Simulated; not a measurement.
Method: DFT PBE, scalar-relativistic, plane waves, PAW. All cells share a 420 eV cutoff and Γ-centred k meshes spaced at most about 0.3 Å⁻¹ (about 0.25 or finer for metals, 2π included). Spin is collinear in cells that carry moments; the others ran without spin or lost their moments.

Each guess is relaxed in cell and atoms at zero pressure, on a coarse mesh first where it starts far from rest and then on a converged one. The steps can't lower the symmetry of the start, but it can rise. Energies are static (0 K, no zero-point motion).

Two unrelaxed guesses for Be2NbP3:

A.

```
Be Nb P
1.0
     5.47330    0.00000    0.00000
    -2.73665    4.74001    0.00000
     0.00000    0.00000    3.30377
Be Nb P
2 1 3
Direct
  0.33333 0.66667 0.00000
  0.66667 0.33333 0.00000
  0.00000 0.00000 0.00000
  0.50000 0.00000 0.50000
  0.50000 0.50000 0.50000
  0.00000 0.50000 0.50000
```

B.

```
Be Nb P
1.0
     4.26562    0.00000    0.00000
    -2.13281    3.69414    0.00000
     0.00000    0.00000    5.78139
Be Nb P
2 1 3
Direct
  0.00000 0.00000 0.22890
  0.00000 0.00000 0.77110
  0.00000 0.00000 0.50000
  0.33333 0.66667 0.00000
  0.66667 0.33333 0.00000
  0.00000 0.00000 0.00000
```

**Question.** Where do they end, and which end is lower?

**Answer.** A ends lower, by 1.34 eV/atom. A: P6/mmm at 14.3 Å³/atom → P6/mmm at 12.6 Å³/atom; B: P6/mmm at 15.2 Å³/atom → P6/mmm at 24.2 Å³/atom. Counting P atoms around Be and Nb (those within 1.25 times the shortest such distance or 1.15 times the sum of covalent radii, 1.27 where that leaves under three; a plus sign parts nearer from farther groups; the shortest distance is added where it exceeds 1.18 times the sum of covalent radii), the end of A has Be 6, Nb 12 and the end of B has Be 1, Nb 2+12 from 4.5 Å. End of A. Conventional cell: a = 5.080 Å, c = 3.370 Å. Around Be lie 6 P at 2.23 Å, 3 Be at 2.93 Å and 3 Nb at 2.93 Å; around Nb lie 6 Be at 2.93 Å, 12 P at 3.05 Å and 2 Nb at 3.37 Å; P is surrounded by 4 Be at 2.23 Å, 4 P at 2.54 Å and 4 Nb at 3.05 Å. End of B. Conventional cell: a = 4.299 Å, c = 9.067 Å. Be has 1 P at 2.05 Å, 1 Nb at 2.49 Å and 6 P at 3.22 Å; Nb is surrounded by 2 Be at 2.49 Å; around P on a site of symmetry -6m2 lie 6 P at 2.48 Å and 6 Be at 3.22 Å; 1 more site not described.

Ends held by symmetry can be saddle points. Even the lowest of the cells shown lies +0.36 eV/atom against the elements. Another magnetic order may lie lower. Some structure types and database cells were kept out of the candidates from the start, so a known form may be missing.
